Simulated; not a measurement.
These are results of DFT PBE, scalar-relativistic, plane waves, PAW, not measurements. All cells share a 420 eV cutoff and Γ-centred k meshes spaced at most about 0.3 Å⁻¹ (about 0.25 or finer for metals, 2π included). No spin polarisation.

All energies are static (0 K, no zero-point motion).

Task: Which of these relaxed structures of Sn₅As₃ is the lowest in energy?
A.

```cif
data_structure
_symmetry_space_group_name_H-M 'P6_3/mcm'
_symmetry_Int_Tables_number 193
_cell_length_a 8.9456
_cell_length_b 8.9456
_cell_length_c 6.2660
_cell_angle_alpha 90.000
_cell_angle_beta 90.000
_cell_angle_gamma 120.000
_cell_volume 434.25
loop_
_atom_site_label
_atom_site_type_symbol
_atom_site_symmetry_multiplicity
_atom_site_Wyckoff_symbol
_atom_site_fract_x
_atom_site_fract_y
_atom_site_fract_z
_atom_site_occupancy
Sn1 Sn 6 g 0.30806 0.00000 0.25000 1
Sn2 Sn 4 d 0.33333 0.66667 0.00000 1
As1 As 6 g 0.36166 0.36166 0.25000 1
```

B.

```cif
data_structure
_symmetry_space_group_name_H-M 'P4/mmm'
_symmetry_Int_Tables_number 123
_cell_length_a 3.6541
_cell_length_b 3.6541
_cell_length_c 14.9319
_cell_angle_alpha 90.000
_cell_angle_beta 90.000
_cell_angle_gamma 90.000
_cell_volume 199.37
loop_
_atom_site_label
_atom_site_type_symbol
_atom_site_symmetry_multiplicity
_atom_site_Wyckoff_symbol
_atom_site_fract_x
_atom_site_fract_y
_atom_site_fract_z
_atom_site_occupancy
Sn1 Sn 2 g 0.00000 0.00000 0.85234 1
Sn2 Sn 2 g 0.00000 0.00000 0.38787 1
Sn3 Sn 1 c 0.50000 0.50000 0.00000 1
As1 As 2 h 0.50000 0.50000 0.23501 1
As2 As 1 d 0.50000 0.50000 0.50000 1
```

C.

```cif
data_structure
_symmetry_space_group_name_H-M 'Pmmm'
_symmetry_Int_Tables_number 47
_cell_length_a 3.9819
_cell_length_b 4.7103
_cell_length_c 10.7176
_cell_angle_alpha 90.000
_cell_angle_beta 90.000
_cell_angle_gamma 90.000
_cell_volume 201.02
loop_
_atom_site_label
_atom_site_type_symbol
_atom_site_symmetry_multiplicity
_atom_site_Wyckoff_symbol
_atom_site_fract_x
_atom_site_fract_y
_atom_site_fract_z
_atom_site_occupancy
Sn1 Sn 1 c 0.00000 0.00000 0.50000 1
Sn2 Sn 1 a 0.00000 0.00000 0.00000 1
Sn3 Sn 1 f 0.50000 0.50000 0.00000 1
Sn4 Sn 2 r 0.00000 0.50000 0.71967 1
As1 As 2 s 0.50000 0.00000 0.79277 1
As2 As 1 h 0.50000 0.50000 0.50000 1
```

D.

```cif
data_structure
_symmetry_space_group_name_H-M 'Pm-3m'
_symmetry_Int_Tables_number 221
_cell_length_a 5.9046
_cell_length_b 5.9046
_cell_length_c 5.9046
_cell_angle_alpha 90.000
_cell_angle_beta 90.000
_cell_angle_gamma 90.000
_cell_volume 205.86
loop_
_atom_site_label
_atom_site_type_symbol
_atom_site_symmetry_multiplicity
_atom_site_Wyckoff_symbol
_atom_site_fract_x
_atom_site_fract_y
_atom_site_fract_z
_atom_site_occupancy
Sn1 Sn 1 a 0.00000 0.00000 0.00000 1
Sn2 Sn 3 d 0.50000 0.00000 0.00000 1
Sn3 Sn 1 b 0.50000 0.50000 0.50000 1
As1 As 3 c 0.50000 0.00000 0.50000 1
```

Result: D. The next of these, A, lies 94 meV/atom higher. Forms: D Pm-3m; A P6_3/mcm; B P4/mmm; C Pmmm. Counting As atoms around Sn (those within 1.25 times the shortest such distance or 1.15 times the sum of covalent radii; the shortest distance is added where it is long for a bond; a slash parts the counts of unlike sites): D has Sn 4/6/12 from 4.2 Å; A has Sn 5/6 from 3.3 Å; B has Sn 2 from 3.5 Å/4/4+4 from 3.1 Å; C has Sn 4/4 from 3.2 Å/6 from 3.1 Å/4+4 from 3.1 Å. All come from invented guesses.

The k mesh leaves some 4 meV/atom of noise in the energy of each metallic cell. In Pm-3m, P4/mmm, Pmmm an odd number of electrons in the primitive cell allows no gap without spin; a larger cell or a magnetic state could open one. Cells relaxed within their symmetry can be saddle points. Some candidate types were left out of the draw beforehand, so a known form may be missing.
